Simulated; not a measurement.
CaI₂ in the CdI2 structure, relaxed with r2SCAN+rVV10, was run under altered settings. All numbers are computed, without spin polarisation but where a row says otherwise.

```
Ca I
1.0
     4.46800    0.00000    0.00000
    -2.23400    3.86940    0.00000
     0.00000    0.00000    6.97318
Ca I
1 2
Direct
  0.00000 0.00000 0.00000
  0.33333 0.66667 0.25409
  0.66667 0.33333 0.74591
```

The base run's other keys:
```yaml
kpoints:
  mp_grid: { grid: [6, 6, 4] }
hamiltonian:
  xc: pbesol
scf:
  occupations: { method: fixed }
  n_extra_bands: 4
```

It takes 6 iterations with 2357 plane waves at 420 eV and 24 k points, and leaves a mean stress of -0.44 GPa. The gap over this mesh is 3.397 eV.

Outcomes, with energy and stress as changes against the base:
```csv
setting,outcome,ΔF (meV/atom),Δ mean stress (GPa),gap on the mesh (eV),iterations
scf.occupations: cold 0.001,converged,0.0,0.00,3.397,7
basis.xc_grid: 1,converged,0.0,0.00,3.397,6
scf.n_extra_bands: 5000,refused,–,–,–,–
"kpoints.mp_grid.grid: [4, 4, 4]",converged,+1.9,+0.03,3.395,6
scf.mixing.beta: 1.9,refused,–,–,–,–
basis.ecutwfc: 200,"converged, warned",+6388,+1.83,3.628,7
"kpoints.mp_grid.shift: [0.5, 0.5, 0.5]","converged, warned",-0.1,0.00,3.572,6
scf.mixing.ndim: 30,converged,0.0,0.00,3.397,6
scf.occupations: methfessel_paxton 0.001,converged,0.0,0.00,3.397,7
scf.occupations: gaussian 0.5,converged,0.0,0.00,3.397,7
basis.xc_grid: 3,converged,0.0,0.00,3.397,6
hamiltonian.xc: r2scan (cutoff then 500 eV),converged,–,+1.06,3.943,6
```
A dash marks a value that wasn't obtained or can't be compared. Stress is positive in compression. Its mean hides that meshes of lower symmetry stress the axes unequally.

- scf.n_extra_bands: 5000. The input is refused before any iteration. Error: inconsistent input (scf.n_extra_bands, basis.ecutwfc, kpoints): n_bands = 5022 exceeds the smallest per-k basis n_pw = 2328 (k-point 23, counted from 0 among those solved) — raise basis.ecutwfc or lower scf.n_extra_bands
- kpoints.mp_grid.grid: [4, 4, 4]. The free energy moves by +1.9 meV an atom, the mean stress by +0.03 GPa and the gap on the mesh by -0.002 eV (to 3.395). The mesh is too coarse.
- scf.mixing.beta: 1.9. The input is refused before any iteration. Error: invalid value for `scf.mixing.beta`: must be finite and in (0, 1]; got 1.9
- basis.ecutwfc: 200. 761 plane waves in place of 2357. The free energy moves by +6388 meV an atom, the mean stress by +1.83 GPa and the gap on the mesh by +0.230 eV (to 3.628). The basis is too small: these are errors of the cutoff. Warned: cutoff below recommended.
- kpoints.mp_grid.shift: [0.5, 0.5, 0.5]. The free energy moves by -0.1 meV an atom, the mean stress by 0.00 GPa and the gap on the mesh by +0.174 eV (to 3.572). The mesh breaks the crystal's symmetry, so the stress, and any force that symmetry no longer fixes, lose it too. The gap changes mostly because other points are sampled; a mesh that misses a band edge overestimates it. Warned: symmetry narrowed by mesh.
- hamiltonian.xc: r2scan. The cutoff follows the functional, from 420 to 500 eV. The mean stress moves by +1.06 GPa and the gap on the mesh by +0.546 eV (to 3.943). It's another functional on the same cell, so totals aren't comparable.

Within 1 meV an atom, 0.1 GPa and 0.005 eV of the base stay: scf.occupations: cold 0.001; basis.xc_grid: 1; scf.mixing.ndim: 30; scf.occupations: methfessel_paxton 0.001; scf.occupations: gaussian 0.5; basis.xc_grid: 3.

No spin-orbit coupling is included; it can move band edges with weight on the heavy atoms by tenths of an eV.

Timing: 11 of the runs behind this (inputs of 3 atoms) took 0.59 to 2.7 s of wall time each (median 1.3 s), on 4 threads (processor not recorded). Among them: PBEsol single point, 1.2 s. Launch command: `dft run input.yaml --threads 4 --pin off --max-ram 3686MiB --backend cpu --events-out ev --progress --plain --runs-dir out`. The program was a development build.
